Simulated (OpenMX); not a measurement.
Here is an OpenMX 3.8.5 calculation.

File AgPd.dat:

```
System.CurrrentDirectory             ./
System.Name                          AgPd
DATA.PATH                            ./DFT_DATA13
level.of.stdout                      1
level.of.fileout                     0
Species.Number                       2
<Definition.of.Atomic.Species
  Ag  Ag7.0-s3p2d2           Ag_PBE13
  Pd  Pd7.0-s3p2d2           Pd_PBE13
Definition.of.Atomic.Species>

Atoms.Number                         2
Atoms.SpeciesAndCoordinates.Unit     FRAC
<Atoms.SpeciesAndCoordinates
    1  Ag    0.5000000000    0.5000000000    0.5000000000   8.500  8.500
    2  Pd    0.0000000000    0.0000000000    0.0000000000   8.000  8.000
Atoms.SpeciesAndCoordinates>

Atoms.UnitVectors.Unit               Ang
<Atoms.UnitVectors
     2.8799663949    0.0000000000    0.0000000000
     0.0000000000    2.8799663949    0.0000000000
     0.0000000000    0.0000000000    4.1281483856
Atoms.UnitVectors>

scf.XcType                           GGA-PBE
scf.SpinPolarization                 off
scf.ElectronicTemperature            580.226
scf.energycutoff                     400.0
scf.maxIter                          100
scf.EigenvalueSolver                 band
scf.Kgrid                            7 7 5
scf.Mixing.Type                      rmm-diisk
scf.Init.Mixing.Weight               0.05
scf.Min.Mixing.Weight                0.001
scf.Max.Mixing.Weight                0.3
scf.Mixing.History                   25
scf.Mixing.StartPulay                8
scf.criterion                        1.0e-8
scf.stress.tensor                    on
MD.Type                              nomd
```

Potentials or basis: OpenMX 2013 PBE set, Ag7.0-s3p2d2, Pd7.0-s3p2d2, grid cutoff 400 Ry.

Launch:

```sh
$ openmx AgPd.dat -nt 1 > AgPd.std
```

(1) What does it give for the band gap on the k mesh?

(2) Predict the Mulliken charges.

(3) Predict the pressure.

## Answers

(1) none (metal or under the smearing width).

(2) Ag +0.10; Pd -0.10 e.

(3) -2.0 GPa.

Caveat: the basis of atomic orbitals isn't converged, which shifts pressures, moduli and gaps.

A run of the PBE single point behind this (2 atoms in its input) took 87 s (wall time) on one thread of Arm Neoverse V1. The host was shared with other jobs, which can slow a run.
